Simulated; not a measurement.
Theory: DFT PBE, scalar-relativistic, plane waves, PAW. All cells share a 420 eV cutoff and Γ-centred k meshes spaced at most about 0.3 Å⁻¹ (2π included). No spin polarisation.

Each guess is relaxed in cell and atoms at zero pressure, on a coarse mesh first where it starts far from rest and then on a converged one. The steps can't lower the symmetry of the start, but it can rise. Energies are static (0 K, no zero-point motion).

Two unrelaxed guesses for Zn2CdO3:

A.

```xyz
6
Lattice="3.3605 0.0000 0.0000 -1.6803 2.9103 0.0000 0.0000 0.0000 8.2315" Properties=species:S:1:pos:R:3 pbc="T T T"
Zn    1.6803    0.9701    2.7438
Zn    0.0000    1.9402    5.4877
Cd    0.0000    0.0000    0.0000
O     0.0000    0.0000    2.0579
O     1.6803    0.9701    4.8017
O     0.0000    1.9402    7.5456
```

B.

```xyz
6
Lattice="3.3605 0.0000 0.0000 -1.6803 2.9103 0.0000 0.0000 0.0000 8.2315" Properties=species:S:1:pos:R:3 pbc="T T T"
Zn    0.0000    1.9402    2.7438
Zn    1.6803    0.9701    5.4877
Cd    0.0000    0.0000    0.0000
O     0.0000    1.9402    6.8596
O     1.6803    0.9701    1.3719
O     0.0000    0.0000    4.1158
```

**Question.** Where do they end, and which end is lower?

**Answer.** A ends lower, by 85 meV/atom. A: P3m1 at 13.4 Å³/atom → P3m1 at 13.7 Å³/atom; B: P-3m1 at 13.4 Å³/atom → P-3m1 at 11.2 Å³/atom. Counting O atoms around Cd and Zn (those within 1.25 times the shortest such distance or 1.15 times the sum of covalent radii, 1.27 where that leaves under three), the end of A has Zn 4, Cd 4 and the end of B has Zn 6, Cd 6. End of A. Conventional cell: a = 3.358 Å, c = 8.417 Å. Zn on its first site is surrounded by 4 O at 1.99–2.04 Å; around Cd lie 4 O at 2.17–2.22 Å; around O on its first site lie 3 Zn at 2.04 Å and 1 Cd at 2.22 Å; 3 more sites not described. End of B. Conventional cell: a = 3.154 Å, c = 7.817 Å. Zn has 6 O at 2.18–2.19 Å; Cd is surrounded by 6 O at 2.36 Å; around O on a site of symmetry 3m lie 3 Zn at 2.18 Å and 3 Cd at 2.36 Å; 1 more site not described.

Ends held by symmetry can be saddle points. Neither end is the lowest form computed: that has Zn and Cd ordered on zinc blende sites, space group I-4m2 (No. 119) and lies 21 meV/atom below the better end. Some candidate types were left out of the draw beforehand, so a known form may be missing.
